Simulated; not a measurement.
The cell of Si₆Ge is invented: random cell by space group and Wyckoff sites (C2/m, No. 12). Lengths were set from tabulated atomic sizes, so they are only a guess.

```yaml
crystal:
  lattice:
    - [2.96409, -3.00996, 0.00000]
    - [2.96409, 3.00996, 0.00000]
    - [-2.23007, 0.00000, 7.46610]
  atoms:
    - { symbol: Si, position: [0.78204, 0.21796, 0.00000] }
    - { symbol: Si, position: [0.21796, 0.78204, 0.00000] }
    - { symbol: Si, position: [0.61680, 0.99127, 0.80435] }
    - { symbol: Si, position: [0.00873, 0.38320, 0.19565] }
    - { symbol: Si, position: [0.38320, 0.00873, 0.19565] }
    - { symbol: Si, position: [0.99127, 0.61680, 0.80435] }
    - { symbol: Ge, position: [0.50000, 0.50000, 0.50000] }
```

The calculation used DFT PBE, scalar-relativistic, plane waves, PAW. Cutoff 420 eV, Gaussian smearing, Γ-centred meshes. Cell and atoms relax first on a coarse mesh, the cell is then made exact in the group found at 0.06 to 0.08 Å, and last on a converged mesh; the steps can't lower the symmetry of their start. No spin polarisation.

A guess keeps its type if space group and coordination stay and the shape of the cell changes little (axis ratios within about 15 %, angles within 6°); the volume may change.

Question: Will the relaxed cell still be of the starting type?

Answer: It doesn't keep its type. The symmetry goes from C2/m (No. 12) to Cmmm (No. 65). The volume per atom shrinks by 13.6 %, from 19.0 to 16.4 Å³. The shortest distance goes from 1.64 Å (Si–Si) to 2.48 Å (Si–Si). Counting neighbours within 15 % of an atom's shortest distance, the start has Ge 4, Si 1/2 and the end Ge 8, Si 8. In detail, at the end Si on a site of symmetry 2mm has 8 Si at 2.48–2.68 Å; Si on a site of symmetry 2 has 6 Si at 2.49–2.68 Å and 2 Ge at 2.81 Å; around Ge lie 8 Si at 2.81 Å.

```
CELL_PARAMETERS angstrom
2.48860 -2.55203 0.00000
2.48860 2.55203 0.00000
0.00000 0.00000 9.06368
ATOMIC_POSITIONS crystal
Si 0.74955 0.74955 0.00000
Si 0.25045 0.25045 0.00000
Si 0.00000 0.50000 0.74003
Si 0.50000 0.00000 0.25997
Si 0.00000 0.50000 0.25997
Si 0.50000 0.00000 0.74003
Ge 0.50000 0.50000 0.50000
```

Energies over the elements count from the elements' standard structures at the same level, with no fitted energy shifts.

Question: At what energy does it end?

Answer: +0.36 eV/atom. The separate elements lie lower, so it is unstable against them.

The last run used a 10×10×4 mesh (in the run's order of axes) for its 7-atom cell and Gaussian smearing of 0.10 eV. Symmetry constrained the relaxation, so the result can be a saddle point. Another cell of the same search, in Pm, lies 136 meV/atom lower, so this cell isn't the stable form at this level.

In counts of neighbours, a slash parts the counts of unlike sites.

Timing: 4 of the runs behind this (PBE cell relaxation; inputs of 7 to 14 atoms) took 41 s to 2.3 min of wall time each, on 1 to 4 threads of Intel Xeon Platinum 8488C (Sapphire Rapids). Launch command of the longest: `dft run input.yaml --threads 4 --pin off --max-ram 10240MiB --backend cpu --events-out ev --progress --plain --runs-dir out`. The hosts were shared, and the program was a development build.
